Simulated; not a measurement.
# KMgF3 (Pm-3m) at 3 levels of theory

One geometry, relaxed with PBE; plane waves with PAW potentials, scalar-relativistic. No spin polarisation. Gaps are the least over mesh and band path; pressure is positive in compression, and isn't given for hybrids.

```cif
data_structure
_symmetry_space_group_name_H-M 'Pm-3m'
_symmetry_Int_Tables_number 221
_cell_length_a 4.0552
_cell_length_b 4.0552
_cell_length_c 4.0552
_cell_angle_alpha 90.000
_cell_angle_beta 90.000
_cell_angle_gamma 90.000
_cell_volume 66.68
loop_
_atom_site_label
_atom_site_type_symbol
_atom_site_symmetry_multiplicity
_atom_site_Wyckoff_symbol
_atom_site_fract_x
_atom_site_fract_y
_atom_site_fract_z
_atom_site_occupancy
K1 K 1 b 0.50000 0.50000 0.50000 1
Mg1 Mg 1 a 0.00000 0.00000 0.00000 1
F1 F 3 d 0.50000 0.00000 0.00000 1
```

```csv
level,cutoff (eV),k mesh,gap (eV),pressure (GPa)
PBE,420,6×6×6,6.96,0.0
r2SCAN,500,6×6×6,7.87,-3.8
HSE06,420,4×4×4,9.17,-
```

The cell was reached from a generator's guess, though it ends in a space group that the part of the Crystallography Open Database at hand lists for this formula.

Cost: 5 of the runs behind this (inputs of 5 atoms; 1 unconverged or failed) lasted 13 s to 6.4 min of wall time each (median 58 s), on one thread of Arm Neoverse N1. Among them: PBE cell relaxation, 13 s; HSE06 single point, 6.4 min. The times give a sense of scale, and aren't a controlled comparison. The hosts were shared, and the program was a development build.
